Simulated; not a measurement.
# Levels of theory for LaLu5O9 (B-type sites, Cm)

All numbers come from an electronic-structure code. Non-magnetic throughout. Whether this structure exists isn't addressed.

The cell is a 15-atom cell of LaLu5O9 built on the B-type structure (relaxed group Cm); cell and atoms were relaxed with r2SCAN. It is monoclinic, Cm (No. 8); conventional cell a = 14.117 Å, b = 3.430 Å, c = 8.527 Å, β = 100.9°, 13.52 Å³ an atom. Around La lie 7 O at 2.30–2.63 Å; around Lu lie 7 O at 2.22–2.44 Å; around Lu lie 6 O at 2.17–2.37 Å; around Lu lie 6 O at 2.18–2.35 Å; around Lu lie 7 O at 2.19–2.58 Å; around Lu lie 6 O at 2.15–2.42 Å; around O lie 3 Lu at 2.22–2.35 Å and 2 La at 2.57 Å; around O lie 4 Lu at 2.15–2.21 Å (further sites aren't listed).

Band edges at fixed r2SCAN geometry:
```tsv
level	k mesh	gap (eV)	kind	edges	least direct gap (eV)
PBE	8×8×4	3.43	indirect	Γ–C (0.94) → Y₂	3.56
PBE+SOC	8×8×4	3.37	indirect	C → Y₂	3.46
r2SCAN	8×8×4	3.88	indirect	(0.240, -1/4, 0.010) → Y₂	4.00
HSE06	4×4×2	5.07	indirect	L₂ → Y₂	5.25
PBE0	4×4×2	5.82	indirect	L₂ → Y₂	5.99
```
PBE: smearing of 0.02 eV; the others have fixed occupations.
Wave cutoffs: 420 eV, 500 eV (r2SCAN).
Points off the special ones are mesh points or PBE's searched band edges, reused at the other levels.

With HSE06 the valence top lies at L₂ and the conduction bottom at Y₂, 5.07 eV higher; the smallest vertical gap, at Γ, is 5.25 eV. Spin-orbit coupling changes the PBE gap by -0.057 eV, to 3.37 eV.

r2SCAN covers 27 % of the step from PBE to HSE06. For gaps to 0.1 eV, spin-orbit coupling (up to 0.11 eV here) has to be included. All these functionals give a gap of the same kind, indirect.

r2SCAN (ground state on 6×6×4): The electronic dielectric tensor ε∞ is a tensor with principal values 4.10, 4.22, 4.27. Born charges, averaged over directions: La +4.08, Lu +3.63 to +3.76, O -2.62 to -2.42 e. The program notes that the ground state's band table doesn't vouch for all the bands that the response reads.

Only the levels marked +SOC include spin-orbit coupling.

Coordinates of k points refer to the reciprocal vectors of the primitive cell of the runs.

The meshes of the hybrids are coarse, so their gaps aren't converged to the digits shown.

Cost: 8 timed runs behind this (inputs of 15 atoms) took 14 s to 5.8 min of wall time each (median 83 s), on one NVIDIA H100 GPU, with 2 threads of AMD EPYC 7R13 (Zen 3). Of these: PBE band structure, 14 s; r2SCAN single point, 17 s; r2SCAN relaxation, 73 s; PBE relaxation, 94 s; PBE0 single point, 2.3 min; HSE06 single point, 2.4 min. This isn't a like-for-like benchmark. The hosts were shared, and the program was a development build.
